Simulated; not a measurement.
Equation of state of lithium, omega (AlB2-type)

Theory: DFT, PBEsol, plane waves (420 eV) with PAW, scalar-relativistic. The PAW files were generated under PBE, with cores re-solved for the functional.

The cell is scaled uniformly from the relaxed one, with fractional coordinates and shape fixed. Energies are extrapolated to zero smearing, pressures are those at the given smearing. Magnetic state: spin not included.

```json
{"V (Å³/atom)": "17.800", "E − E₀ (meV/atom)": "15.0", "P (GPa)": "2.17"}
{"V (Å³/atom)": "18.609", "E − E₀ (meV/atom)": "6.3", "P (GPa)": "1.33"}
{"V (Å³/atom)": "19.418", "E − E₀ (meV/atom)": "1.5", "P (GPa)": "0.62"}
{"V (Å³/atom)": "20.227", "E − E₀ (meV/atom)": "0.0", "P (GPa)": "0.03"}
{"V (Å³/atom)": "21.037", "E − E₀ (meV/atom)": "1.2", "P (GPa)": "-0.47"}
{"V (Å³/atom)": "21.846", "E − E₀ (meV/atom)": "4.8", "P (GPa)": "-0.89"}
{"V (Å³/atom)": "22.655", "E − E₀ (meV/atom)": "10.3", "P (GPa)": "-1.24"}
```

**Question.** Fit a third-order Birch-Murnaghan equation.

**Answer.** V₀ = 20.24 Å³/atom, B₀ = 13.5 GPa, B₀′ = 3.3.

Run times: 7 timed runs behind this (PBEsol equation of state; inputs of 3 atoms) needed 0.87 to 1.1 s of wall time each (median 0.95 s), on 2 threads of Arm Neoverse V2. The hosts were shared with other jobs. The program was a development build.
